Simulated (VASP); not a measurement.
A run of VASP 6.6.1:

The input INCAR:

```
PREC = Accurate
ENCUT = 520
EDIFF = 1E-6
ISMEAR = 1
SIGMA = 0.1
LREAL = False
LASPH = True
NELM = 120
ALGO = Normal
ISIF = 2
LWAVE = False
LCHARG = False
LDIPOL = True
IDIPOL = 3
DIPOL = 0.5 0.5 0.500
GGA = PS
IVDW = 12
IBRION = 2
NSW = 90
EDIFFG = -0.02
KPAR = 2
```

Contents of KPOINTS:

```
regular mesh
0
Gamma
  13 13 1
```

Contents of POSCAR:

```
Ta4N3
1.0
    2.9092759800      0.0000000000      0.0000000000
   -1.4546379900      2.5195068800      0.0000000000
    0.0000000000      0.0000000000     30.3978581400
Ta N
4 3
Selective dynamics
Direct
    0.0000000000      0.0000000000      0.3593798800  F F F
    0.0000000000      0.0000000000      0.4531266300  T T T
    0.0000000000      0.0000000000      0.5468733700  T T T
    0.0000000000      0.0000000000      0.6406201200  T T T
    0.3333330000      0.6666670000      0.4062532500  T T T
    0.3333330000      0.6666670000      0.5000000000  T T T
    0.3333330000      0.6666670000      0.5937467500  T T T
```

Potentials or basis: VASP PAW PBE potentials, release 64 (Ta_pv, N).

Launch:

```sh
$ cat potpaw_PBE.64/Ta_pv/POTCAR potpaw_PBE.64/N/POTCAR > POTCAR
$ mpirun -np 2 vasp_std > vasp.out
```

Hardware: 2 MPI ranks on Intel(R) Xeon(R) Platinum 8488C (Sapphire Rapids), with other jobs on the host.

Question: Estimate the wall time of this run.

Answer: Run time: 16 min on 2 MPI ranks on Intel(R) Xeon(R) Platinum 8488C (Sapphire Rapids) (shared host), peak memory 0.46 GiB a rank. Counts: scf iterations 117, k points 21, ion steps 14.
